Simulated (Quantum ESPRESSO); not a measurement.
Crystal: TiS.

```
Ti S
1.0
     4.35388    0.00000    0.00000
     0.00000    4.35388    0.00000
     0.00000    0.00000    5.42059
Ti S
2 2
Direct
  0.00000 0.50000 0.00000
  0.50000 0.00000 0.50000
  0.00000 0.00000 0.25000
  0.00000 0.00000 0.75000
```

The cell comes from a database or a generator and needn't be the stable form of this composition.

Base run:

* Program: Quantum ESPRESSO 7.5
* Functional: LDA
* Potentials or basis: PseudoDojo 0.4.1 SR LDA standard
* Cutoff: 1143 eV
* Density cutoff: 4572 eV
* k mesh: 5 × 5 × 4
* Occupations: gaussian, width 0.05 eV
* Spin: collinear spin, antiferromagnetic start
* Starting moments: [2.0, -2.0, 0.0, 0.0] μB
* Hubbard terms: Ti d U = 7 eV

Its results: band gap on the k mesh none (metal or under the smearing width); pressure -1.0 GPa; net moment 0.00 μB per cell; site moments Ti +1.81, -1.81; S -0.00 μB.

Problem. The run is repeated on the same cell with these changes: functional from LDA to PBEsol. What comes out?

Solution. Band gap on the k mesh none (metal or under the smearing width); pressure 0.5 GPa; net moment 0.00 μB per cell; site moments Ti +1.83, -1.83; S +0.00 μB.

PBEsol binds less tightly than LDA, so the same cell stands under more pressure.

Caveats: the potentials were made for another functional, which shifts forces and pressure (some runs).

Wall time of the runs with 4 atoms in the input: LDA+U single point, 2.8 min; PBEsol+U single point, 3.1 min. They ran on 2 MPI ranks of Arm Neoverse V2. Launch command: `OMP_NUM_THREADS=1 mpirun -n 2 pw.x -nk 2 -in pw.in > pw.out`. The times give a sense of scale, and aren't a controlled comparison. The hosts were shared with other jobs, which can slow a run.
